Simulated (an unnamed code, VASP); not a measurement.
**InP: VASP beside the unnamed code**

```
In P
1.0
     4.14939    0.00000    0.00000
    -2.07470    3.59348    0.00000
     0.00000    0.00000    6.80877
In P
2 2
Cartesian
  0.0000 2.3957 0.0081
  2.0747 1.1978 3.4125
  0.0000 2.3957 2.5588
  2.0747 1.1978 5.9632
```

The cell was built by a generator and needn't be a form met in nature.

Alike in both runs: functional PBEsol; k mesh 9 × 9 × 4; occupations gaussian, width 0.02 eV; no spin polarisation.

The unnamed code relaxed the structure, and its values are those at the end. VASP's run is a single point on that final structure, the one shown.

|  | VASP | unnamed code |
| --- | --- | --- |
| version | VASP 6.6.1 | unnamed code |
| potentials or method | VASP PAW PBE potentials, release 64 (In_d, P) | scalar-relativistic, plane waves, PAW |
| plane-wave cutoff (eV) | 520 | 420 |
| valence electrons in the cell | 36 | 36 |

```tsv
	VASP	unnamed code	unnamed code less VASP
gap on the k mesh at the Fermi level (eV)	0.63	0.63	-0.002
least direct gap on the mesh (eV)	0.63	0.63	-0.002
pressure (GPa)	0.0	0.0	+0.03
```

With one functional, cell and mesh, what is left measures potentials, basis and numerics. The unnamed code warned: «pseudo_functional_mismatch».

Caveats: the PAW data sets were made with another functional, which shifts forces and pressure a little (VASP); spin-orbit coupling is left out, which moves the levels of the heavy elements. A hybrid or GW would open this gap; PBEsol tends to underestimate it.

How long it took:

|  | VASP | unnamed code |
| --- | --- | --- |
| wall time | not given | 8.9 s |
| run on | 1 core | 4 threads |
| processor | Intel Xeon Platinum 8488C (Sapphire Rapids) | Arm Neoverse V2 |
| launch command | `mpirun -np 1 vasp_std > vasp.out` | `dft run input.yaml --threads 4 --pin off --max-ram 12288MiB --backend cpu --events-out ev --progress --plain --runs-dir out` |

Each time is that of a single run on a shared host, so it is rough. The unnamed code's time covers its whole relaxation, of 4 steps. The unnamed code was a development build.
